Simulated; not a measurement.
An input:

```yaml
crystal:
  lattice:
    - [3.5801400188, 0.0, 0.0]
    - [-1.7900700094, 3.1004922054, 0.0]
    - [0.0, 0.0, 12.0660508648]
  atoms:
    - { symbol: Nd, position: [0.0, 1.0, 1.0], spin: 3.588 }
    - { symbol: Nd, position: [0.0, 1.0, 0.5], spin: 3.588 }
    - { symbol: Nd, position: [0.3333333333, 0.6666666667, 0.75], spin: -3.601 }
    - { symbol: Nd, position: [0.6666666667, 0.3333333333, 0.25], spin: -3.601 }
hamiltonian:
  xc: pbe
  pseudopotentials:
    kind: paw
    paw:
      Nd: "pseudopotentials/Nd.paw"
basis:
  ecutwfc: 420
  fft_grid_basis: typed
kpoints:
  mp_grid: { grid: [13, 13, 4], shift: [0, 0, 0] }
magnetization:
  spin_polarized: true
scf:
  occupations: { method: fermi_dirac, width: 0.05 }
output:
  stress: true
```

and its output:

```
band count auto-derived: 59 (N_el = 56.0; filled up to band 28; 43 by the electrons, moments and atoms)
Engine: dft, x86_64-unknown-linux-gnu
Pseudopotentials: kind: paw
Pseudopotential: Nd, paw, valence charge 14, recommended cutoff 420 eV (normal) 
Functional definition: PBE
  parameter kappa = 0.804
  parameter beta = 0.06672455060314922
  exchange = pbe_x(kappa = kappa, mu = beta*pi^2/3)
  correlation = pbe_c(beta = beta)
Crystal: 4 atoms, lattice volume = 133.936 Å³
Basis set: ecut = 420 eV, 2567 PW (Γ)
Bands: 59, of which v1, the nominal top of the filled ones, is band 28 counted from 1 (27 counted from 0)
Symmetry: 24 space group operations
Space group: P63/mmc (ITA 194), of the structure as read, at distance tolerance 5.1e-5 Å
Magnetic group: BNS 194.263 (UNI 1493), of the structure as read, at distance tolerance 5.1e-5 Å
k-points: 63 of 676
Non-local potential: Nd, projectors of the file, l = 0: 3, l = 1: 2, l = 2: 2, l = 3: 3
PAW form: soft (Blöchl's): semilocal exchange-correlation on the pseudo side does not see the compensation charge
PAW one-centre angular grid: Nd, 590 points (default); XC on 64 Gauss nodes
Initial density: superposition of atomic densities (chi_scale 0.1, normalization cell)
Starting moments: Σ|m| = 14.378 μB on 4 of 4 sites
Initial wavefunctions: pseudopotential atomic-orbital guess
Functional: x = pbe(κ = 0.804, μ = 0.2195149727645171), c = pbe(β = 0.06672455060314922)
iter 1 solved again at ethr=3.69e-4 eV; its pass at ethr=3.10e-3 eV (dr2=2.07e-1 eV) is discarded
SCF iter   1: F=—  HF=-29319.250169 eV  |F-HF|=—  |Δ(HF+E_count)|=         —  Δρ=5.08e-2 (↑5.08e-2 ↓5.07e-2)  dr2=2.11e-1  dr2_m=3.10e0  M=-0.076 μB ∫|m|=14.022 μB  β_m=0.30  ethr=3.69e-4  ⟨swp⟩=3.0  Hψ=33031  notcnv=0
Mixer restart at iter 1: flushing history
spin=Collinear: Kerker preconditioning applied to the charge; magnetization (m = ρ↑ − ρ↓) channel mixes plain (no charge-response kernel on spin).
SCF iter   2: F=—  HF=-29320.391108 eV  |F-HF|=—  |Δ(HF+E_count)|=         —  Δρ=3.72e-2 (↑3.72e-2 ↓3.72e-2)  dr2=5.42e-2  dr2_m=1.68e0  M=-0.080 μB ∫|m|=14.204 μB  β_m=0.30  ethr=3.69e-4  ⟨swp⟩=2.0  Hψ=14868  notcnv=0
Mixer restart at iter 2: flushing history
...
Free energy (F): -29323.360867 eV
Harris-Foulkes:  -29323.360867 eV  (|F-HF|=2.18e-11)
Internal energy: -29323.250742 eV  (E = F + TS)
E sigma→0 (E₀):  -29323.305804 eV
Entropy (-TS):   -0.110125 eV (-27.531 meV/atom)
Fermi energy:    12.316365 eV
--- Per-component energies (eV) ---
  E_band       = -46.393628
  E_kinetic    = 1430.239284
  E_local      = -2979.110377  (includes V_loc(G=0)·N_el)
  E_nonlocal   = 214.130730
  E_hartree    = 1183.878421
  E_xc         = -891.273069
  E_vxc        = -961.495809  (∫ρ·V_xc dr)
  E_paw        = -23223.668135  (= ΣΔE_a)
  E_vpaw       = -117.914305  (= ΣTr[D̂ρ^β])
  E_aug_tail   = -0.000000  (compensation charges beyond the density's cutoff)
  E_ewald      = -5057.447595
  E_smearing   = -0.110125  (= −TS)
  E_closure    = 0.000000  (closes the sum)
  Σ components = -29323.360867   (vs F -29323.360867, Δ=0.00e0)
--- Stress (GPa, compression-positive) ---
        1.115027      -0.289773      -0.000000
       -0.289773       1.449627       0.000000
       -0.000000       0.000000       1.476225
  P = ⅓ Tr σ = 1.3470 GPa (13.470 kbar)
--- Band table (eV; the first three rows and the last of 294) ---
  k-point 0 ↑: bands = ["-24.9839", "-24.9814", "-23.3760", "-23.3719", "-6.5038", "-6.2846", "-5.7190", "-5.7161", "-5.7026", "-5.6994", "-5.0608", "-4.7694", "-4.4280", "-4.4233", "-4.3791", "-4.3745", "8.6379", "9.7676", "10.4487", "10.7027", "11.7910", "11.8275", "11.8292", "11.8565", "12.0361", "12.0616", "12.1113", "12.1145", "12.7238", "12.7556", "12.8017", "12.8087", "12.9271", "12.9573", "13.1063", "13.8160", "13.9078", "13.9883", "13.9928", "14.0191", "14.0266", "14.1718", "14.2088", "14.2593", "14.3383", "14.4509", "14.4527", "14.4650", "14.4826", "14.4833", "14.8019", "14.8247", "14.9404", "14.9804", "15.0046", "15.1079", "15.1372", "15.1744", "15.2614"]
  k-point 1 ↑: bands = ["-24.9835", "-24.9817", "-23.3754", "-23.3725", "-6.4762", "-6.3225", "-5.7186", "-5.7165", "-5.7022", "-5.6999", "-5.0124", "-4.8077", "-4.4273", "-4.4240", "-4.3785", "-4.3752", "8.7521", "9.4967", "10.5797", "10.7045", "11.8067", "11.8277", "11.8290", "11.8513", "12.0409", "12.0587", "12.1117", "12.1139", "12.7308", "12.7529", "12.8025", "12.8075", "12.9296", "12.9526", "13.2547", "13.8352", "13.8917", "13.9798", "13.9888", "14.0225", "14.0278", "14.1705", "14.1803", "14.2705", "14.3099", "14.3991", "14.4656", "14.4667", "14.5011", "14.5318", "14.7941", "14.8076", "14.9493", "14.9514", "14.9946", "15.0620", "15.0775", "15.0979", "15.2678"]
  k-point 2 ↑: bands = ["-24.9826", "-24.9826", "-23.3739", "-23.3739", "-6.4043", "-6.4043", "-5.7176", "-5.7176", "-5.7010", "-5.7010", "-4.9051", "-4.9051", "-4.4256", "-4.4256", "-4.3768", "-4.3768", "9.0687", "9.0687", "10.6851", "10.6851", "11.8284", "11.8284", "11.8342", "11.8342", "12.0508", "12.0508", "12.1127", "12.1127", "12.7441", "12.7441", "12.8049", "12.8049", "12.9409", "12.9409", "13.5809", "13.5809", "13.9808", "13.9808", "14.0275", "14.0275", "14.0926", "14.0926", "14.1849", "14.1849", "14.3072", "14.3072", "14.4825", "14.4825", "14.5561", "14.5561", "14.7864", "14.7864", "14.9425", "14.9425", "14.9900", "14.9900", "15.0327", "15.0327", "15.2945"]
  k-point 146 ↓: bands = ["-24.8331", "-24.8331", "-23.2881", "-23.2881", "-6.7671", "-6.7671", "-6.1560", "-6.1560", "-5.9650", "-5.9650", "-5.4478", "-5.4478", "-4.8619", "-4.8619", "-4.7144", "-4.7144", "10.8328", "10.8328", "11.0445", "11.0445", "11.6944", "11.6944", "12.0297", "12.0297", "12.0643", "12.0643", "12.1382", "12.1382", "12.3633", "12.3633", "12.6415", "12.6415", "12.6673", "12.6673", "12.8855", "12.8855", "13.3864", "13.3864", "13.8746", "13.8746", "14.1138", "14.1138", "14.1709", "14.1709", "14.3394", "14.3394", "14.6114", "14.6114", "14.8407", "14.8407", "14.9531", "14.9531", "15.0415", "15.0415", "15.2350", "15.2350", "15.5394", "15.5394", "17.6770"]
Error: SIGTERM received: cancelled ahead of the end of the searches for a lower state and the checks behind the self-consistent cycle: the result that stood is reported, with what was made of it, and may lie above the state on which the run would have ended. A resume of goes on from the state saved last, or from a result that was left at `state.next`, and makes the searches and checks that nothing else bars: give the resume the same folder of runs
Name the folder of runs with --runs-dir
```

The calculation hadn't finished when its time ran out.

Open f shells have many self-consistent states, so the state found may not be the lowest.

Run time: the PBE equation of state behind this (4 atoms in its input) was stopped at its time limit after 18 min of wall time on 4 threads (processor not recorded). The program was a development build.
